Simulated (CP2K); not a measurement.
**TiMo in CP2K: the effect of functional**

Crystal: TiMo.

```
Ti Mo
1.0
     3.16491    0.00000    0.00000
     0.00000    3.16491    0.00000
     0.00000    0.00000    3.16491
Ti Mo
1 1
Direct
  0.50000 0.50000 0.50000
  0.00000 0.00000 0.00000
```

The cell was built by a generator and needn't be a form met in nature.

Alike in all runs:

- Program: CP2K 2026.2
- Task: single point
- Potentials or basis: POTENTIAL_UZH Ti GTH-PBE-q12, Mo GTH-PBE-q14; TZVP-MOLOPT-PBE-GTH basis
- Density cutoff: 9184 eV
- k mesh: 8 × 8 × 8
- Occupations: fermi-dirac, width 0.05 eV
- Spin: no spin polarisation

Q: One run gave: pressure -36.7 GPa. Which functional did it use?
A. RPBE
B. MS2
C. HLE16
D. OLYP
E. PBEsol

A: C.

| functional | pressure (GPa) |
| --- | --- |
| LDA | -9.7 |
| PBEsol | -5.4 |
| OLYP | -1.9 |
| HLE16 | -36.7 |
| RPBE | 3.9 |
| MS2 | -1.2 |

Caveats: the potentials were made for another functional, which shifts forces and pressure; the basis of atomic orbitals isn't converged, which shifts pressures, moduli and gaps; the potentials were made for a functional far from this one (some runs); the cell as given lies far from equilibrium (some runs).

Runs at the PBE level aren't shown here.

Wall times with 2 atoms in the input: RPBE single point, 45 s; LDA single point, 45 s; PBEsol single point, 45 s; HLE16 single point, 47 s; OLYP single point, 54 s; MS2 single point, 2.1 min. They ran on one thread of AMD EPYC 9R45 (Zen 5). Launch command: `OMP_NUM_THREADS=1 cp2k.psmp -i timo_scf.inp -o timo_scf.out`. This isn't a like-for-like benchmark. The hosts were shared with other jobs.
